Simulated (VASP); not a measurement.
CuPt:

```
Cu Pt
1.0
     2.77261    0.00000    0.00000
     0.00000    2.77261    0.00000
     0.00000    0.00000    7.19640
Cu Pt
2 2
Direct
  0.00000 0.50000 0.38971
  0.50000 0.00000 0.61029
  0.00000 0.50000 0.85756
  0.50000 0.00000 0.14244
```

The cell was built by a generator and needn't be a form met in nature.

- Program: VASP 6.6.1
- Task: relaxation of cell and atoms
- Functional: revPBE
- Potentials or basis: VASP PAW PBE potentials, release 64 (Cu, Pt)
- Cutoff: 600 eV
- k mesh: 7 × 7 × 3
- Occupations: fermi-dirac, width 0.05 eV
- Spin: no spin polarisation

At the start: pressure 3.2 GPa; volume 13.83 Å³/atom.

Where does the relaxation end?

Over 18 steps the energy falls by 4.9 meV/atom and the volume is 14.10 Å³/atom (+1.9 %); space group P4/nmm (No. 129, to 0.05 Å).

The path:
```tsv
step	energy change (eV)	largest force (eV/Å)	pressure (GPa)	volume (Å³)
1	0.0000	0.0246	3.21	55.32
2	0.0043	0.1148	-4.08	57.57
3	-0.0108	0.0424	-0.20	56.33
4	-0.0108	0.0445	-0.38	56.36
5	-0.0146	0.0467	-0.67	56.37
6	-0.0180	0.0491	-0.22	56.37
7	-0.0174	0.0535	0.09	56.36
8	-0.0190	0.0510	-0.12	56.37
9	-0.0193	0.0194	0.36	56.26
10	-0.0193	0.0225	0.36	56.27
11	-0.0195	0.0103	0.13	56.35
12	-0.0195	0.0122	0.00	56.38
13	-0.0195	0.0079	0.01	56.37
14	-0.0195	0.0106	0.07	56.37
15	-0.0195	0.0066	-0.06	56.39
16	-0.0195	0.0067	-0.04	56.39
17	-0.0195	0.0041	0.07	56.38
18	-0.0195	0.0045	0.01	56.38
```

Final structure:
```
CELL_PARAMETERS angstrom
2.75756 0.00000 0.00000
0.00000 2.75756 0.00000
0.00000 0.00000 7.41452
ATOMIC_POSITIONS crystal
Cu 0.00000 0.50000 0.38810
Cu 0.50000 0.00000 0.61190
Pt 0.00000 0.50000 0.85885
Pt 0.50000 0.00000 0.14116
```

Caveat: the PAW data sets were made with another functional, which shifts forces and pressure a little.

The revPBE cell relaxation behind this (4 atoms in its input) took 4.7 min of wall time on one MPI rank of AMD EPYC 9R45 (Zen 5). Command: `mpirun -np 1 vasp_std > vasp.out`. The host was shared with other jobs, which can slow a run.
